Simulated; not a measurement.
This is a relaxation of cell and atoms with the program on Ga2SbN as one 8-atom ordering (P-4m2) on the zincblende lattice; the level of theory is PBE. The start is a rough guess from atomic radii.

The input:
```yaml
crystal:
  lattice:
    - [3.5988719798, 0.0, 0.0]
    - [0.0, 3.5988719798, 0.0]
    - [0.0, 0.0, 10.179147126]
  atoms:
    - { symbol: "N", position: [0.5, 0.0, 0.125] }
    - { symbol: Ga, position: [0.5, 0.5, 0.0] }
    - { symbol: "N", position: [0.0, 0.5, 0.875] }
    - { symbol: Ga, position: [0.0, 0.0, 0.75] }
    - { symbol: Sb, position: [0.5, 0.0, 0.625] }
    - { symbol: Ga, position: [0.5, 0.5, 0.5] }
    - { symbol: Sb, position: [0.0, 0.5, 0.375] }
    - { symbol: Ga, position: [0.0, 0.0, 0.25] }
kpoints:
  mp_grid: { grid: [6, 6, 2] }
hamiltonian:
  xc: pbe
scf:
  occupations: { method: fermi_dirac, width: 0.02 }
relax:
  f_tol: 0.005
  cell: {}
```

Command: `dft run input.yaml --threads 2 --pin off --max-ram 20275MiB --backend cpu --events-out ev --progress --plain --runs-dir out`. Wall time 69 s on 2 threads of AMD EPYC 7R13 Processor (Zen 3), with other jobs on the host, load about 4.1 per core; peak host memory 0.7 GiB.

**Question.** What will the output look like, and what does it show?

**Answer.** Output, abridged:
```
Functional definition: PBE
Crystal: 8 atoms, lattice volume = 131.839 Å³
Basis set: ecut = 420 eV, 2579 PW (Γ)
Bands: 56, of which v1, the nominal top of the filled ones, is band 46 counted from 1 (45 counted from 0)
Symmetry: 8 space group operations
Space group: P-4m2 (ITA 115)
k-points: 20 of 72
relax step 1: F+E_penalty+E_count = -28859.17736537 eV  max|allowed force component| = 8.901e0 eV/Å  Δτ_max = 0.0000 Å  P = +39.375 GPa  Ω = 131.839 Å³
relax step 2: F+E_penalty+E_count = -28863.96394261 eV  max|allowed force component| = 4.867e0 eV/Å  Δτ_max = 0.1948 Å  P = +18.264 GPa  Ω = 142.766 Å³
relax step 3: F+E_penalty+E_count = -28866.25909012 eV  max|allowed force component| = 2.576e0 eV/Å  Δτ_max = 0.1947 Å  P = +8.204 GPa  Ω = 149.110 Å³
relax step 4: F+E_penalty+E_count = -28867.49539649 eV  max|allowed force component| = 1.330e0 eV/Å  Δτ_max = 0.2000 Å  P = +1.382 GPa  Ω = 155.148 Å³
relax step 5: F+E_penalty+E_count = -28867.90758243 eV  max|allowed force component| = 3.487e-1 eV/Å  Δτ_max = 0.1948 Å  P = +2.850 GPa  Ω = 151.026 Å³
relax step 6: F+E_penalty+E_count = -28867.89318779 eV  max|allowed force component| = 5.757e-1 eV/Å  Δτ_max = 0.1263 Å  P = -1.969 GPa  Ω = 160.111 Å³  (rejected)
relax step 7: F+E_penalty+E_count = -28867.97180801 eV  max|allowed force component| = 4.899e-2 eV/Å  Δτ_max = 0.0502 Å  P = -0.275 GPa  Ω = 156.476 Å³
relax step 8: F+E_penalty+E_count = -28867.97333309 eV  max|allowed force component| = 1.527e-2 eV/Å  Δτ_max = 0.0077 Å  P = -0.090 GPa  Ω = 156.102 Å³
relax step 9: F+E_penalty+E_count = -28867.97354981 eV  max|allowed force component| = 1.853e-2 eV/Å  Δτ_max = 0.0026 Å  P = +0.022 GPa  Ω = 155.904 Å³
relax step 10: F+E_penalty+E_count = -28867.97358354 eV  max|allowed force component| = 1.573e-3 eV/Å  Δτ_max = 0.0015 Å  P = +0.005 GPa  Ω = 155.929 Å³
relax step 11: F+E_penalty+E_count = -28868.04046502 eV  max|allowed force component| = 1.945e-3 eV/Å  Δτ_max = 0.0000 Å  P = +0.531 GPa  Ω = 155.929 Å³  (SCF on a basis re-selected at this cell)
relax step 12: F+E_penalty+E_count = -28868.04292542 eV  max|allowed force component| = 6.243e-3 eV/Å  Δτ_max = 0.0059 Å  P = +0.084 GPa  Ω = 156.828 Å³
relax step 13: F+E_penalty+E_count = -28868.04283759 eV  max|allowed force component| = 3.679e-4 eV/Å  Δτ_max = 0.0011 Å  P = -0.002 GPa  Ω = 156.999 Å³
relax step 14: F+E_penalty+E_count = -28868.04414716 eV  max|allowed force component| = 3.588e-4 eV/Å  Δτ_max = 0.0000 Å  P = -0.004 GPa  Ω = 156.999 Å³  (SCF on a basis re-selected at this cell)
Free energy (F): -28868.044147 eV
Internal energy: -28868.040351 eV  (E = F + TS)
E sigma→0 (E₀):  -28868.042249 eV
Entropy (-TS):   -0.003797 eV (-0.475 meV/atom)
Fermi energy:    9.599974 eV
--- Stress (GPa, compression-positive) ---
       -0.009148       0.000000       0.000000
        0.000000      -0.009148       0.000000
        0.000000       0.000000       0.006121
  P = ⅓ Tr σ = -0.0041 GPa (-0.041 kbar)
--- Relaxed structure (12 steps of the walk, 11 accepted, 2 SCFs on fresh bases) ---
  F+E_penalty+E_count = -28868.04414716 eV   max|allowed force component| = 3.588e-4 eV/Å
  cell:  # Å, volume = 156.9987 Å³
    - [3.717515, 0.000000, 0.000000]
    - [0.000000, 3.717515, 0.000000]
    - [0.000000, 0.000000, 11.360318]
  atoms:
    - { symbol: N, position: [0.500000, 0.000000, 0.084124] }
    - { symbol: Ga, position: [0.500000, 0.500000, 0.000000] }
    - { symbol: N, position: [0.000000, 0.500000, 0.915876] }
    - { symbol: Ga, position: [0.000000, 0.000000, 0.832000] }
    - { symbol: Sb, position: [0.500000, 0.000000, 0.659644] }
    - { symbol: Ga, position: [0.500000, 0.500000, 0.500000] }
    - { symbol: Sb, position: [0.000000, 0.500000, 0.340356] }
    - { symbol: Ga, position: [0.000000, 0.000000, 0.168000] }
```
Only the leading digits can be foreseen; the rest is this run's record.

In 12 steps the volume changed by +19.1 %; between the first SCF and the last, each on a basis chosen for its cell, the energy fell by 1108 meV an atom. Final cell: the symmetry is P-4m2 (No. 115, tetragonal); conventional cell a = 3.718 Å, c = 11.360 Å, 19.62 Å³ an atom. N has 4 Ga at 2.09 Å; Ga has 4 N at 2.09 Å; Ga has 2 N at 2.09 Å and 2 Sb at 2.70 Å; Sb has 4 Ga at 2.60–2.70 Å; Ga has 4 Sb at 2.60 Å.

Note: simulated data, non-magnetic, for a generated structure that need not be the stable one.

Where bands overlap the cell is a metal at that level, and these k meshes limit energies, forces and stress. Overlaps of a few tenths of an eV in semilocal functionals can be an artefact that a hybrid or GW lifts.
